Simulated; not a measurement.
Theory: DFT PBE, scalar-relativistic, plane waves, PAW. Settings: cutoff 420 eV, Γ-centred meshes spaced at most about 0.3 Å⁻¹, and about 0.25 Å⁻¹ or finer for metals (2π included), Gaussian smearing. No spin polarisation.

All energies are static (0 K, no zero-point motion).

Two forms of Na2In2Sn3 were relaxed alike.

A.

```yaml
crystal:
  lattice:
    - [6.30182, 0.00000, 0.00000]
    - [-3.15091, 5.45753, 0.00000]
    - [0.00000, 0.00000, 5.96004]
  atoms:
    - { symbol: Na, position: [0.33333, 0.66667, 0.50000] }
    - { symbol: Na, position: [0.66667, 0.33333, 0.50000] }
    - { symbol: In, position: [0.00000, 0.00000, 0.74699] }
    - { symbol: In, position: [0.00000, 0.00000, 0.25301] }
    - { symbol: Sn, position: [0.50000, 0.00000, 0.00000] }
    - { symbol: Sn, position: [0.00000, 0.50000, 0.00000] }
    - { symbol: Sn, position: [0.50000, 0.50000, 0.00000] }
```

B.

```yaml
crystal:
  lattice:
    - [3.24305, 1.87238, 5.77579]
    - [-3.24305, 1.87238, 5.77579]
    - [0.00000, -3.74475, 5.77579]
  atoms:
    - { symbol: Na, position: [0.67797, 0.67797, 0.67797] }
    - { symbol: Na, position: [0.32203, 0.32203, 0.32203] }
    - { symbol: In, position: [0.00000, 0.00000, 0.00000] }
    - { symbol: In, position: [0.50000, 0.50000, 0.50000] }
    - { symbol: Sn, position: [0.50000, 0.00000, 0.00000] }
    - { symbol: Sn, position: [0.00000, 0.50000, 0.00000] }
    - { symbol: Sn, position: [0.00000, 0.00000, 0.50000] }
```

Question: Which form is favoured at zero pressure, and by what margin per atom?

Answer: A is lower, by 58 meV/atom. A has space group P6/mmm (No. 191), 29.3 Å³/atom and no gap on its mesh; B has space group R-3m (No. 166), 30.1 Å³/atom and no gap. Counting all near atoms (those within 1.25 times the shortest distance at each site; a plus sign parts nearer from farther groups; a slash parts the counts of unlike sites), A has Na 15, In 2+6, Sn 4+8 and B has Na 4+6, In 8/12, Sn 10. In A, around Na lie 6 Sn at 3.49 Å, 3 Na at 3.64 Å and 6 In at 3.92 Å; In has 2 In at 2.94–3.02 Å, 6 Sn at 3.49 Å and 6 Na at 3.92 Å; Sn is surrounded by 4 Sn at 3.15 Å, 4 Na at 3.49 Å and 4 In at 3.49 Å. In B, Na has 1 In at 3.08 Å, 3 Sn at 3.28 Å, 3 In at 3.75 Å and 3 Na at 3.77 Å; In on its first site has 6 Sn at 3.44 Å and 6 Na at 3.75 Å; Sn is surrounded by 2 In at 3.24 Å, 4 Sn at 3.24 Å, 2 Na at 3.28 Å and 2 In at 3.44 Å; 1 more site not described. Both come from invented guesses. The lowest form computed isn't among them: it has space group P-4m2 (No. 115), 29.5 Å³/atom and lies 22 meV/atom below the best shown.

Cells relaxed within their symmetry can be saddle points. Some types were kept out of the candidates beforehand, so the set may lack a known form.
